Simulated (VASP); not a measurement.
# A slab model of Ga2O3 (0001), 6 units, part 2 of 4

Wanted: how Ga2O3 (0001), 6 units relaxes, and what it costs to take an electron out.

VASP 6.6.1; PBE; plane waves and PAW (Ga, O).

So far: Starting point; Relaxing the slab.

### 2. Relaxing the slab (continued)

Relaxation path (22 of 37):

```csv
step,energy less that of the first step (eV),largest force (eV/Å)
1,0.0000,4.4091
3,-1.6760,1.8262
4,-2.5095,0.9329
6,-2.9876,0.7507
8,-3.1012,0.2436
10,-3.1173,0.2125
11,-3.1234,0.3436
13,-3.1413,0.1798
15,-3.1495,0.1312
16,-3.1543,0.1939
18,-3.1552,0.2488
20,-3.1639,0.1308
22,-3.1704,0.0905
23,-3.1716,0.1120
25,-3.1743,0.1111
27,-3.1761,0.0591
28,-3.1765,0.0976
30,-3.1773,0.0618
32,-3.1780,0.0662
34,-3.1786,0.0664
35,-3.1787,0.0712
37,-3.1788,0.0251
```

The atoms that moved most (Å):

```csv
atom,dx,dy,dz,length
Ga12,0.000,0.000,-0.497,0.497
Ga1,0.000,0.000,0.497,0.497
Ga10,0.000,0.000,0.327,0.327
Ga3,0.000,0.000,-0.327,0.327
O15,-0.083,0.037,-0.216,0.234
O30,0.083,-0.037,0.216,0.234
O14,0.074,0.053,-0.216,0.234
O29,-0.074,-0.053,0.216,0.234
```

The relaxed structure:

```cif
data_structure
_symmetry_space_group_name_H-M 'P 1'
_symmetry_Int_Tables_number 1
_cell_length_a 4.9800
_cell_length_b 4.9800
_cell_length_c 30.8480
_cell_angle_alpha 90.000
_cell_angle_beta 90.000
_cell_angle_gamma 120.000
_cell_volume 662.55
loop_
_atom_site_label
_atom_site_type_symbol
_atom_site_fract_x
_atom_site_fract_y
_atom_site_fract_z
_atom_site_occupancy
Ga1 Ga 0.66667 0.33333 0.30785 1
Ga2 Ga 0.33333 0.66667 0.34292 1
Ga3 Ga 0.00000 0.00000 0.35370 1
Ga4 Ga 0.66667 0.33333 0.41702 1
Ga5 Ga 0.33333 0.66667 0.43365 1
Ga6 Ga 0.00000 0.00000 0.49032 1
Ga7 Ga 0.66667 0.33333 0.50968 1
Ga8 Ga 0.33333 0.66667 0.56635 1
Ga9 Ga 0.00000 0.00000 0.58298 1
Ga10 Ga 0.66667 0.33333 0.64630 1
Ga11 Ga 0.33333 0.66667 0.65708 1
Ga12 Ga 0.00000 0.00000 0.69215 1
O13 O 0.29637 0.97900 0.31160 1
O14 O 0.02100 0.31737 0.31160 1
O15 O 0.68263 0.70363 0.31160 1
O16 O 0.02512 0.66859 0.38731 1
O17 O 0.33141 0.35653 0.38731 1
O18 O 0.64347 0.97488 0.38731 1
O19 O 0.97042 0.33559 0.46271 1
O20 O 0.66441 0.63482 0.46271 1
O21 O 0.36518 0.02958 0.46271 1
O22 O 0.69625 0.99774 0.53729 1
O23 O 0.00226 0.69851 0.53729 1
O24 O 0.30149 0.30375 0.53729 1
O25 O 0.64155 0.66475 0.61269 1
O26 O 0.33525 0.97680 0.61269 1
O27 O 0.02320 0.35845 0.61269 1
O28 O 0.37030 0.35433 0.68840 1
O29 O 0.64567 0.01596 0.68840 1
O30 O 0.98404 0.62970 0.68840 1
```

Numbers from this step:

```yaml
electronic_cycles: 244
electrons: 144
free_energy_toten: -177.1991 eV
fermi_energy: -2.447 eV
labelled_metallic_from_the_levels_on_this_mesh: no
dipole_moment: 0, 0, 0 e·Å
gap_on_the_k_mesh: 2.575 eV
least_direct_gap_on_the_k_mesh: 2.575 eV
```

The run ended after 37 ionic steps, 3.179 eV below its first step, once the forces on the free atoms met EDIFFG = -0.03.

Only the dipole across the slab is computed (IDIPOL = 3); zeros along the plane are no results.

### 3. Vacuum level and density of states

A static run writes the electrostatic potential without exchange and correlation (LVHAR), which is flat in the vacuum and gives the level to count from. The dipole correction cancels the field that unlike faces would set up across the vacuum.

The input, INCAR:

```
SYSTEM = Ga2O3
PREC = Normal
ENCUT = 400
EDIFF = 1E-06
NELM = 120
ISMEAR = 0
SIGMA = 0.05
LREAL = Auto
ALGO = Fast
GGA = PE
NBANDS = 96
LORBIT = 11
LWAVE = .FALSE.
LCHARG = .TRUE.
IDIPOL = 3
LDIPOL = .TRUE.
DIPOL = 0.5 0.5 0.5
LVHAR = .TRUE.
LVACPOTAV = .TRUE.
LELF = .TRUE.
NEDOS = 1500
```

The input, POSCAR:

```
Ga2O3
1.0
    4.9800000000      0.0000000000      0.0000000000
   -2.4900000000      4.3128065100      0.0000000000
    0.0000000000      0.0000000000     30.8480333333
Ga O
12 18
Direct
    0.6666666700      0.3333333300      0.3078514223
    0.3333333300      0.6666666700      0.3429175583
    0.0000000000      0.0000000000      0.3536990436
    0.6666666700      0.3333333300      0.4170249746
    0.3333333300      0.6666666700      0.4336515046
    0.0000000000      0.0000000000      0.4903248235
    0.6666666700      0.3333333300      0.5096751765
    0.3333333300      0.6666666700      0.5663484954
    0.0000000000      0.0000000000      0.5829750254
    0.6666666700      0.3333333300      0.6463009564
    0.3333333300      0.6666666700      0.6570824417
    0.0000000000      0.0000000000      0.6921485777
    0.2963692930      0.9790005232      0.3115982600
    0.0209994768      0.3173687698      0.3115982600
    0.6826312302      0.7036307070      0.3115982600
    0.0251174928      0.6685875247      0.3873125774
    0.3314124753      0.3565299781      0.3873125774
    0.6434700219      0.9748825072      0.3873125774
    0.9704184104      0.3355949288      0.4627067720
    0.6644050712      0.6348234717      0.4627067720
    0.3651765283      0.0295815896      0.4627067720
    0.6962482596      0.9977384012      0.5372932280
    0.0022615988      0.6985098583      0.5372932280
    0.3014901417      0.3037517404      0.5372932280
    0.6415491672      0.6647458153      0.6126874226
    0.3352541847      0.9768033619      0.6126874226
    0.0231966381      0.3584508328      0.6126874226
    0.3702973770      0.3543328068      0.6884017400
    0.6456671932      0.0159645602      0.6884017400
    0.9840354398      0.6297026230      0.6884017400
```

The input, KPOINTS:

```
Automatic mesh
0
Gamma
6 6 1
0 0 0
```

The projector-augmented-wave data sets are Ga and O (PBE family, release 64).

Run with:

```bash
mpirun -np 4 vasp_std
```

Output:

```text
[banner, memory and clock lines left out]
running    4 mpi-ranks, on    1 nodes
 distrk:  each k-point on    4 cores,    1 groups
 distr:  one band on    1 cores,    4 groups

 POSCAR found type information on POSCAR GaO
 POSCAR found :  2 types and      30 ions
 LDA part: xc-table for (Slater+PW92), standard interpolation
 POSCAR, INCAR and KPOINTS ok, starting setup
 FFT: planning ... GRIDC
 FFT: planning ... GRID_SOFT
 FFT: planning ... GRID
 WAVECAR not read
 entering main loop
       N       E                     dE             d eps       ncg     rms          rms(c)
DAV:   1     0.113588736267E+04    0.11359E+04   -0.57430E+04  1624   0.104E+03
DAV:   2    -0.487540457273E+02   -0.11846E+04   -0.11371E+04  2072   0.292E+02
DAV:   3    -0.201832789618E+03   -0.15308E+03   -0.15168E+03  1848   0.110E+02
DAV:   4    -0.205451056612E+03   -0.36183E+01   -0.35988E+01  1864   0.185E+01
DAV:   5    -0.205556778348E+03   -0.10572E+00   -0.10557E+00  1848   0.288E+00    0.350E+01
RMM:   6    -0.177676277355E+03    0.27881E+02   -0.99870E+01  1639   0.271E+01    0.127E+01
RMM:   7    -0.177688468619E+03   -0.12191E-01   -0.10295E+01  1791   0.746E+00    0.748E+00
RMM:   8    -0.177213536923E+03    0.47493E+00   -0.13193E+00  1807   0.397E+00    0.104E+00
RMM:   9    -0.177202577223E+03    0.10960E-01   -0.34454E-01  2050   0.131E+00    0.420E-01
RMM:  10    -0.177198232506E+03    0.43447E-02   -0.43609E-02  1953   0.518E-01    0.228E-01
RMM:  11    -0.177193091476E+03    0.51410E-02   -0.94733E-03  1875   0.274E-01    0.788E-02
RMM:  12    -0.177193351196E+03   -0.25972E-03   -0.48385E-03  1925   0.150E-01    0.635E-02
RMM:  13    -0.177195437585E+03   -0.20864E-02   -0.26152E-03  1897   0.108E-01    0.335E-02
RMM:  14    -0.177196930861E+03   -0.14933E-02   -0.95339E-04  1943   0.630E-02    0.235E-02
RMM:  15    -0.177197740523E+03   -0.80966E-03   -0.27652E-04  2028   0.310E-02    0.116E-02
RMM:  16    -0.177198704071E+03   -0.96355E-03   -0.85349E-05  1912   0.198E-02    0.737E-03
RMM:  17    -0.177198939019E+03   -0.23495E-03   -0.35132E-05  1791   0.103E-02    0.603E-03
RMM:  18    -0.177199034456E+03   -0.95437E-04   -0.15097E-05  1778   0.802E-03    0.366E-03
RMM:  19    -0.177199052554E+03   -0.18098E-04   -0.44594E-06  1533   0.353E-03    0.336E-03
RMM:  20    -0.177199064604E+03   -0.12050E-04   -0.12990E-06  1378   0.237E-03    0.314E-03
RMM:  21    -0.177199068896E+03   -0.42922E-05   -0.40256E-07  1129   0.125E-03    0.309E-03
RMM:  22    -0.177199071997E+03   -0.31004E-05   -0.20170E-07  1081   0.102E-03    0.308E-03
RMM:  23    -0.177199072717E+03   -0.72031E-06   -0.53354E-08   862   0.706E-04
|                                                                             |
|           W    W    AA    RRRRR   N    N  II  N    N   GGGG   !!!           |
|           W    W   A  A   R    R  NN   N  II  NN   N  G    G  !!!           |
|           W    W  A    A  R    R  N N  N  II  N N  N  G       !!!           |
|           W WW W  AAAAAA  RRRRR   N  N N  II  N  N N  G  GGG   !            |
|           WW  WW  A    A  R   R   N   NN  II  N   NN  G    G                |
|           W    W  A    A  R    R  N    N  II  N    N   GGGG   !!!           |
|                                                                             |
|     Did not find any points to average over, which means that no vacuum     |
|     field-free region was found. Please increase the size of  your cell     |
|     in the dimension of the dipole correction to obtain accurate            |
|     workfunction values.                                                    |
|                                                                             |

   1 F= -.17719907E+03 E0= -.17719907E+03  d E =-.847362E-11
```

The job ended after 2.3 min (4 MPI ranks of Intel Xeon Platinum 8488C (Sapphire Rapids), shared host; peak memory 0.83 GiB).

From OUTCAR (step 3):

```text
 Found      8 irreducible k-points:

   NELECT =     144.0000    total number of electrons

 E-fermi :  -2.4850

 k-point     1 :       0.0000    0.0000    0.0000
  band No.  band energies     occupation
    ...
     68      -2.9119      2.00000
     69      -2.7179      2.00000
     70      -2.7169      2.00000
     71      -2.7041      2.00000
     72      -2.7032      2.00000
     73      -0.1276      0.00000
     74       0.4269      0.00000
     75       1.3684      0.00000
     76       2.3825      0.00000
     77       3.2361      0.00000
    ...

 k-point     2 :       0.1667    0.0000    0.0000
  band No.  band energies     occupation
    ...
     68      -3.0087      2.00000
     69      -2.9190      2.00000
     70      -2.8682      2.00000
     71      -2.7674      2.00000
     72      -2.7514      2.00000
     73       0.5581      0.00000
     74       0.9158      0.00000
     75       1.7107      0.00000
     76       2.6292      0.00000
     77       3.4416      0.00000
    ...

  Total       14.1593086     14.1593086    -10.5357813     -0.0000206      0.0000000      0.0000000
  in kB       34.2401635     34.2401635    -25.4777183     -0.0000497      0.0000000      0.0000000
  external PRESSURE =      14.3342029 kB  Pullay stress =       0.0000000 kB

 POSITION                                       TOTAL-FORCE (eV/Angst)
 -----------------------------------------------------------------------------------
      2.49000      1.43760      9.49661        -0.000000      0.000000     -0.015097
     -0.00000      2.87520     10.57833        -0.000000      0.000000      0.007866
      0.00000      0.00000     10.91092        -0.000000      0.000000      0.026148
      2.49000      1.43760     12.86440        -0.000000      0.000000     -0.010786
     -0.00000      2.87520     13.37730        -0.000000      0.000000     -0.006443
      0.00000      0.00000     15.12556        -0.000000      0.000000     -0.009129
      2.49000      1.43760     15.72248        -0.000000      0.000000      0.009129
     -0.00000      2.87520     17.47074        -0.000000      0.000000      0.006443
      0.00000      0.00000     17.98363        -0.000000      0.000000      0.010786
      2.49000      1.43760     19.93711        -0.000000      0.000000     -0.026148
     -0.00000      2.87520     20.26970        -0.000000      0.000000     -0.007866
      0.00000      0.00000     21.35142        -0.000000      0.000000      0.015097
     -0.96179      4.22224      9.61219        -0.003254      0.007139     -0.010186
     -0.68567      1.36875      9.61219        -0.004556     -0.006387     -0.010186
      1.64746      3.03462      9.61219         0.007809     -0.000752     -0.010186
     -1.53970      2.88349     11.94783         0.001538     -0.013928      0.001665
      0.76267      1.53764     11.94783         0.011293      0.008295      0.001665
      0.77702      4.20448     11.94783        -0.012831      0.005632      0.001665
      3.99705      1.44736     14.27359        -0.000472      0.003609     -0.003990
      1.72803      2.73787     14.27359        -0.002890     -0.002214     -0.003990
      1.74492      0.12758     14.27359         0.003362     -0.001396     -0.003990
      0.98295      4.30305     16.57444         0.000472     -0.003609      0.003990
     -1.72803      3.01254     16.57444         0.002890      0.002214      0.003990
      0.74508      1.31002     16.57444        -0.003362      0.001396      0.003990
      1.53970      2.86692     18.90020        -0.001538      0.013928     -0.001665
     -0.76267      4.21276     18.90020        -0.011293     -0.008295     -0.001665
     -0.77702      1.54593     18.90020         0.012831     -0.005632     -0.001665
      0.96179      1.52817     21.23584         0.003254     -0.007139      0.010186
      3.17567      0.06885     21.23584         0.004556      0.006387      0.010186
      3.33254      2.71579     21.23584        -0.007809      0.000752      0.010186
 -----------------------------------------------------------------------------------
    total drift:                                0.000001     -0.000001     -0.000109

  FREE ENERGIE OF THE ION-ELECTRON SYSTEM (eV)
  ---------------------------------------------------
  free  energy   TOTEN  =      -177.1990727169 eV

  energy  without entropy=     -177.1990727169  energy(sigma->0) =     -177.19907272

 vacuum level on the upper side and lower side of the slab         3.890         3.890

[... 10 parts as in an earlier step ...]

[... 6 further parts left out ...]
```

This step gave:

- electronic cycles: 23
- Fermi energy: -2.485 eV
- vacuum levels: 3.919, 3.919 eV
- ionisation potentials of the upper and lower face: 6.622, 6.622 eV
- electron affinities of the upper and lower face: 4.047, 4.047 eV
- gap on the k-mesh: 2.576 eV
- least direct gap on the k-mesh: 2.576 eV

The density of states has structure finer than the step of the table below, so its rows give means over 1 eV, whole bins alone (the curve runs from -12.0 to 10.5 eV). Peaks (eV: height): total -3.7: 24.4, -1.5: 24.8, -1.0: 31.6, -0.6: 42.4; Ga s -6.3: 5.88, 6.1: 5.50, 6.9: 5.05, 7.1: 5.09; Ga p -4.0: 3.88, -3.7: 4.85, -2.7: 3.35, -2.1: 3.75; Ga d -3.7: 0.755, -1.5: 1.22, -0.6: 3.14, 4.7: 0.898; O s 5.6: 0.788, 6.1: 1.06, 6.9: 0.815, 8.7: 0.728.

Means over bins of 0.086 eV. The density of states by energy, zero at the valence-band top; means over each step; values in states/eV/cell:

```csv
energy (eV),total,Ga s,Ga p,Ga d,O s,O p
-8,0,0,0,0,0,0
-7,1.97,0.840,0.0867,0.0353,0.0303,0.732
-6,11.7,3.97,1.02,0.267,0.278,4.59
-5,8.62,1.95,1.18,0.252,0.327,3.70
-4,12.8,0.808,2.59,0.365,0.301,6.29
-3,13.9,0.593,2.58,0.472,0.229,7.63
-2,18.2,0.375,2.62,0.801,0.192,11.2
-1,28.5,0.191,1.73,1.77,0.135,19.6
0,12.5,0.0338,0.319,0.806,0.0417,9.21
1,0,0,0,0,0,0
2,0.00505,0.00206,8.6e-5,7.7e-5,0.00119,2.7e-4
3,0.452,0.150,0.0183,0.0101,0.0827,0.0688
4,1.96,0.452,0.170,0.0837,0.207,0.442
5,3.03,0.611,0.419,0.152,0.216,0.694
6,7.54,2.29,0.937,0.165,0.527,1.92
7,12.9,3.52,1.27,0.276,0.535,2.91
8,7.83,1.56,0.550,0.149,0.237,1.48
9,7.95,0.461,2.09,0.283,0.491,0.965
10,6.12,0.313,1.77,0.320,0.323,1.06
```

The planar average of the electrostatic potential oscillates, so the rows of the table below give means over windows of 2.12 Å about each position, cut where the curve ends. Its maxima inside the range that stand out by 2 % of the span (Å: eV): 10.8: -0.468, 12.9: -0.0242, 15.8: -0.103, 17.9: -0.0242, 20.1: -0.468. Its minima: 9.8: -7.73, 12.0: -5.84, 14.3: -6.83, 16.6: -6.83, 18.9: -5.84, 21.0: -7.73.

Zero at the Fermi level. Table of planar average of the electrostatic potential by height; means over each step:

```csv
height (Å),planar average of the electrostatic potential (eV)
1.06,6.40
3.18,6.40
5.30,6.40
7.42,6.27
9.54,-2.14
11.66,-2.58
13.78,-2.61
15.90,-2.44
18.02,-1.94
20.14,-3.11
22.26,2.77
24.38,6.40
26.50,6.40
28.62,6.40
30.74,6.40
```

Density of states in the PAW spheres, an atom over height of the layer and energy from the Fermi level.

Ten even steps from '_' (0.00 states/eV) to '@' (1.63 states/eV), each cell a mean:
```
____________________________________
____________________________________
..++..__++____--____--____++__..++..
..%%::..@@::..%%....%%..::@@..::%%..
..**..::**....**....**....**::..**..
::==....==....++....++....==....==::
::==....--....==....==....--....==::
::==..::--....--....--....--::..==::
::--....::....--....--....::....--::
..--::::::....::....::....::::::--..
........::....::....::....::........
..::::::--::::--::::--::::--::::::..
..::....::::..::....::..::::....::..
....................................
....................................
--..::::....................::::..--
::..--::..::............::..::--..::
....::::..----..::::..----..::::....
____..::..----::----::----..::..____
________________....________________
____________________________________
____________________________________
```
Columns: height of the layer (Å) from 9.5 to 21.4 (not evenly spaced); rows upwards: energy from the Fermi level (eV) from -7.9 to 0.5.

ELF in the ca plane at fractional y = 0.000, with atoms of Ga and O within 0.2 Å of it. It is the smooth field of the valence electrons, not physical close to the nuclei.

Ten even steps from '0' (0.00) to '9' (0.82), each cell a mean:
```
00000000000000000000001344455422233344442224
00000000000000000000000134577751002344567876
00000000000000000010000012599984001122489999
00000000000000000010000002798896100000499589
00000000000000000000010002896796101100389799
00000000000000000023233211699984124531158986
00000000000000000034678741268741268995113541
00000000000000000037899973012201498798200110
00000000000000000068985884000001598698300000
00000000000000000167998994110000389996200010
00000000000000000036899985321100158985311001
00000000000000000000234565443110134565431113
00000000000000000001210244442253344554442124
```
Columns run along c (16.0 Å, from fractional 0.05 to 0.57 of the cell), rows up along a (5.0 Å). Atoms in or near the plane, at fractional coordinates: Ga at (0.35, 0.00), Ga at (0.49, 0.00), O at (0.31, 0.30), O at (0.39, 0.64), O at (0.46, 0.37), O at (0.54, 0.70).

Electrostatic potential energy in the ca plane at fractional y = 0.000, with atoms of Ga and O within 0.2 Å of it. With pseudopotentials it is smooth inside the atoms' cores, unlike the true potential.

Values in eV, 7 rows by 16 columns, each cell a mean:
```
  4   4   4   4   4   4   5   5  -5  -7  -7   3  -3  -8 -10  -7
  4   4   4   4   4   4   4   4   1  -6 -19   1   2  -5 -14 -25
  4   4   4   4   4   4   4   3   1  -1 -38  -5   1   2 -11 -22
  4   4   4   4   4   4   4   1  -4   1  -2  -1 -10  -3   1   1
  4   4   4   4   4   4   4  -9 -33   1   2   1 -28 -18   1   2
  4   4   4   4   4   4   5   0 -17 -10  -1   3  -4 -11  -4  -1
  4   4   4   4   4   4   5   5  -6  -1  -8   3  -4  -3  -9  -8
```
Columns run along c (16.0 Å, from fractional 0.05 to 0.57 of the cell; values clipped at the 3rd and 97th percentile), rows up along a (5.0 Å). Atoms in or near the plane, at fractional coordinates: Ga at (0.35, 0.00), Ga at (0.49, 0.00), O at (0.31, 0.30), O at (0.39, 0.64), O at (0.46, 0.37), O at (0.54, 0.70).

Valence density in the ca plane at fractional y = 0.000, with atoms of Ga and O within 0.2 Å of it. It is the smooth field of the valence electrons, not physical close to the nuclei.

Values in e/Å³, 7 rows by 16 columns, each cell a mean:
```
0.0 0.0 0.0 0.0 0.0 0.0 0.0 0.0 0.2 0.1 0.2 0.1 0.1 0.1 0.3 0.4
0.0 0.0 0.0 0.0 0.0 0.0 0.0 0.0 0.1 0.3 2.2 0.4 0.1 0.1 1.6 3.1
0.0 0.0 0.0 0.0 0.0 0.0 0.0 0.0 0.1 0.4 4.5 0.8 0.1 0.1 1.4 2.8
0.0 0.0 0.0 0.0 0.0 0.0 0.0 0.3 0.7 0.2 0.6 0.3 1.2 0.8 0.2 0.3
0.0 0.0 0.0 0.0 0.0 0.0 0.0 1.4 4.2 0.2 0.1 0.1 3.6 2.2 0.1 0.1
0.0 0.0 0.0 0.0 0.0 0.0 0.0 0.6 2.0 0.2 0.1 0.1 0.7 0.6 0.1 0.1
0.0 0.0 0.0 0.0 0.0 0.0 0.0 0.1 0.2 0.1 0.1 0.0 0.1 0.1 0.2 0.2
```
Columns run along c (16.0 Å, from fractional 0.05 to 0.57 of the cell), rows up along a (5.0 Å). Atoms in or near the plane, at fractional coordinates: Ga at (0.35, 0.00), Ga at (0.49, 0.00), O at (0.31, 0.30), O at (0.39, 0.64), O at (0.46, 0.37), O at (0.54, 0.70).

The density of states holds every band computed, so its fall toward the upper end of the range is no gap.

The map of layer states is cut here 0.5 eV above the Fermi level, so it leaves out the states above that.

The vacuum level lies 6.62 eV above the highest filled level at the upper face; both faces agree, as the slab has next to no dipole.

The program found no field-free point at its default tolerance, and its printed vacuum level lies off the flat part of the planar average, by -0.03 eV at the upper face; the levels here are read from the flat part.

(Part 2 of 4 ends here.)

[Lines on the potential files, build, host, timing and source positions are cut from VASP's logs without a mark.]

[Logs are printed without paths, hosts, clocks, repeated set-up lines and the standing remarks that a program may print on its own settings, such as how far it seeks lower states.]

[Hosts, paths, dates, database ids (printed as entryN), source tags and the programs' standing remarks are cut or masked in the printed files.]

[In band tables of VASP the shares of atoms and orbitals are scaled to a sum of 1 inside the atoms' spheres.]

[Runs that stopped without an error message from VASP are left out.]
